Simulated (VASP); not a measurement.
Here is a VASP 6.6.1 calculation.

Contents of INCAR:

```
SYSTEM = SiGe
PREC = Accurate
ENCUT = 520
EDIFF = 1E-7
ISMEAR = 0
SIGMA = 0.1
LREAL = .False.
LASPH = .True.
NELM = 100
ALGO = Fast
ISIF = 2
LWAVE = .False.
LCHARG = .False.
LDIPOL = .True.
IDIPOL = 3
DIPOL = 0.5 0.5 0.376
GGA = PE
IVDW = 12
NBANDS = 26
```

The input KPOINTS:

```
regular mesh
0
Gamma
  9 9 1
  0 0 0
```

The input POSCAR:

```
SiGe
1.0
    3.9205606331      0.0000000000      0.0000000000
   -1.9602803165      3.3953051054      0.0000000000
    0.0000000000      0.0000000000     18.6764413549
Si Ge
2 2
Direct
    0.3333333333      0.6666666667      0.2724405887
    0.0000000000      1.5000000000      0.5100779733
    0.6666666667      0.3333333333      0.2409452590
    0.3333333333      1.1666666667      0.4785826436
```

Potentials or basis: VASP PAW PBE potentials, release 64 (Si, Ge_d).

Run with:

```sh
$ cat potpaw_PBE.64/Si/POTCAR potpaw_PBE.64/Ge_d/POTCAR > POTCAR
$ mpirun -np 1 vasp_std > vasp.out
```

Problem. Estimate the dispersion energy per atom.

Solution. -0.224 eV.

Problem. Estimate the band gap on the k mesh.

Solution. 0.54 eV, indirect (least direct gap 0.55 eV).

Problem. What does it give for the largest force?

Solution. 0.129 eV/Å.

Forces in eV/Å, atoms in the order of the input:
```
Si  -0.002 -0.001  0.129
Si  -0.013 -0.007 -0.032
Ge   0.017  0.010  0.026
Ge  -0.002 -0.001 -0.123
```

Timing: the PBE+D3(BJ) single point behind this (4 atoms in its input) took 8 min of wall time on one MPI rank of AMD EPYC 7R43 (Zen 3). The host was shared, so the time is rough.
